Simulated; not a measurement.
Theory: DFT PBE, scalar-relativistic, plane waves, PAW. All cells share a 420 eV cutoff and Γ-centred k meshes spaced about 0.3 Å⁻¹ or finer (0.25 for metals, 2π included). Collinear spin where magnetic atoms keep a moment.

Temperature and zero-point effects are left out.

Compare these two cells of ZrCrC₅, each relaxed at this level.

1. (ferromagnetic moments up to 0.8 μB)

Space group P3m1 (No. 156). a = 2.672 Å, b = 2.672 Å, c = 11.249 Å, α = 90.00°, β = 90.00°, γ = 120.00°
```tsv
atom	site	symmetry	x	y	z
Zr	1b	3m.	0.3333	0.6667	0.9686
Cr	1a	3m.	0.0000	0.0000	0.2200
C	1b	3m.	0.3333	0.6667	0.7550
C	1a	3m.	0.0000	0.0000	0.7617
C	1b	3m.	0.3333	0.6667	0.3944
C	1c	3m.	0.6667	0.3333	0.3952
C	1c	3m.	0.6667	0.3333	0.1200
```

2. (no moments)

Space group Cmm2 (No. 35). a = 5.060 Å, b = 5.545 Å, c = 4.514 Å, α = 90.00°, β = 90.00°, γ = 90.00°
```csv
atom,site,symmetry,x,y,z
Zr,2a,mm2,0.0000,0.0000,0.0995
Cr,2b,mm2,0.5000,0.0000,0.3079
C,4e,m..,0.5000,0.2253,0.6674
C,2b,mm2,0.5000,0.0000,0.8881
C,4c,..2,0.2500,0.7500,0.4934
```

Question: Which would you expect to be lower, and how large is the difference?

Answer: Cell 2 is lower, by 102 meV/atom. Cell 1 has space group P3m1 (No. 156), 9.9 Å³/atom and no gap on its mesh; cell 2 has space group Cmm2 (No. 35), 9.0 Å³/atom and no gap. Counting C atoms around Cr and Zr (those within 1.25 times the shortest such distance or 1.15 times the sum of covalent radii; a plus sign parts nearer from farther groups), cell 1 has Zr 4+3, Cr 3 and cell 2 has Zr 12, Cr 7. Cell 1 and cell 2 both hold C–C nets. Their magnetic states differ too. Even the lower one lies +0.45 eV/atom against the reference forms of the elements (uncorrected), so neither is stable at this level. In cell 1, Zr has 4 C at 2.30–2.40 Å, 6 Zr at 2.67 Å, 3 C at 2.79 Å and 3 Cr at 3.22 Å; around Cr lie 3 C at 1.91 Å, 6 C at 2.50 Å, 6 Cr at 2.67 Å and 3 Zr at 3.22 Å; around C on its first site lie 3 C at 1.54 Å and 1 Zr at 2.40 Å; 4 more sites not described. In cell 2, around Zr lie 8 C at 2.47–2.70 Å, 2 Cr at 2.70 Å, 2 Cr at 2.93 Å and 4 C at 2.93–2.98 Å; Cr has 1 C at 1.90 Å, 6 C at 2.05 Å, 1 C at 2.62 Å, 2 Zr at 2.70 Å and 2 Zr at 2.93 Å; around C on a site of symmetry m lie 2 C at 1.50 Å, 1 C at 1.60 Å, 1 Cr at 2.05 Å, 1 Zr at 2.47 Å, 3 C at 2.50–2.54 Å and 1 Zr at 2.98 Å; 2 more sites not described. Both come from trial cells of a structure search.

Weakly bound directions are ill-defined at this level, which has no dispersion term (P3m1), and this can change margins and order among such cells. A magnetic state wasn't ruled out in cells without spin, among them Cmm2. Another magnetic order may lie lower. With atoms moved at random, cell 2 came back. Cell 1 had no clear such test and can be a saddle point.

Run times: 4 of the runs behind this (1 unconverged or failed) lasted 3.6 to 31 min of wall time each, on 1 to 3 threads of Intel Xeon at 2.5 GHz (Skylake/Cascade Lake). For example: PBE cell relaxation (2 runs, 7 atoms), 3.6 to 12 min each on one thread; PBE phonon run, 31 min on 3 threads. Launch command of the longest: `dft run input.yaml --threads 3 --pin off --max-ram 7680MiB --backend cpu --events-out ev --progress --plain --runs-dir out`. This isn't a like-for-like benchmark. The hosts were shared, so the times are rough. The program was a development build.
